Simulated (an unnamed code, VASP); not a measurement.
# AgI: VASP beside the unnamed code

INCAR

```
SYSTEM = AgI
  PREC = Accurate
  ENCUT = 520
  EDIFF = 1E-6
  ISMEAR = -1
  SIGMA = 0.02
  LREAL = .False.
  LASPH = .True.
  NELM = 60
  ALGO = Normal
  ISIF = 2
  LWAVE = .False.
  LCHARG = .False.
  GGA = PE
  NBANDS = 16
```

File KPOINTS:

```
Automatic mesh
0
Gamma
  6 6 6
  0 0 0
```

File POSCAR:

```
AgI
1.0
    0.0491039785      3.3047931559      3.3047931559
    3.3047931559      0.0491039785      3.3047931559
    3.3047931559      3.3047931559      0.0491039785
Ag I
1 1
Direct
    0.0020601750      0.0020601750      0.0020601750
    0.2479398250      0.2479398250      0.2479398250
```

Input for the unnamed code:

```yaml
crystal:
  lattice:
    - [0.0491039785, 3.3047931559, 3.3047931559]
    - [3.3047931559, 0.0491039785, 3.3047931559]
    - [3.3047931559, 3.3047931559, 0.0491039785]
  atoms:
    - { symbol: Ag, position: [0.002060175, 0.002060175, 0.002060175] }
    - { symbol: I, position: [0.247939825, 0.247939825, 0.247939825] }
kpoints:
  mp_grid: { grid: [6, 6, 6] }
  band_path:
    path:
      - [0.0, 0.0, 0.0]
      - [-0.5, -0.5, 0.0]
      - [-0.375, -0.375, 0.25]
      - [-0.375, 0.0, 0.375]
      - [0.0, 0.0, 0.5]
      - [-0.5, -0.25, 0.25]
    npoints: 1
hamiltonian:
  xc: pbe
scf:
  occupations: { method: fermi_dirac, width: 0.02 }
  n_extra_bands: 4
output:
  forces: true
  stress: true
  eigenvalues: true
```

Change from the starting cell: epitaxial_111 strain -1.0%.

Alike in both runs: task single point; functional PBE; k mesh 6 × 6 × 6; occupations fermi-dirac, width 0.02 eV; no spin polarisation.

|  | VASP | unnamed code |
| --- | --- | --- |
| version | VASP 6.6.1 | unnamed code |
| potentials or method | VASP PAW PBE potentials, release 64 (Ag, I) | plane waves, PAW |
| plane-wave cutoff (eV) | 520 | 420 |
| valence electrons in the cell | 18 | 36 |

|  | VASP | unnamed code | unnamed code less VASP |
| --- | --- | --- | --- |
| gap on the k mesh at the Fermi level (eV) | 1.33 | 1.33 | -0.003 |
| pressure (GPa) | 0.8 | 0.9 | +0.05 |
| largest component of the traceless stress (GPa) | 0.12 | 0.12 | -0.001 |

The two sets of potentials don't hold the same shells in valence.

Caveats: spin-orbit coupling is left out, which moves the levels of the heavy elements.

Time and hardware:

|  | VASP | unnamed code |
| --- | --- | --- |
| wall time | not given | 1.6 s |
| run on | 1 core | 2 threads |
| processor | AMD EPYC 7R13 (Zen 3) | not recorded |
| launch command | `mpirun -np 1 vasp_std > vasp.out` | `dft run input.yaml --threads 2 --pin off --max-ram 2211MiB --backend cpu --events-out ev --progress --plain --runs-dir out` |

Each time is that of a single run on a shared host, so it is rough. A time includes anything else that the run computed. The unnamed code was a development build.
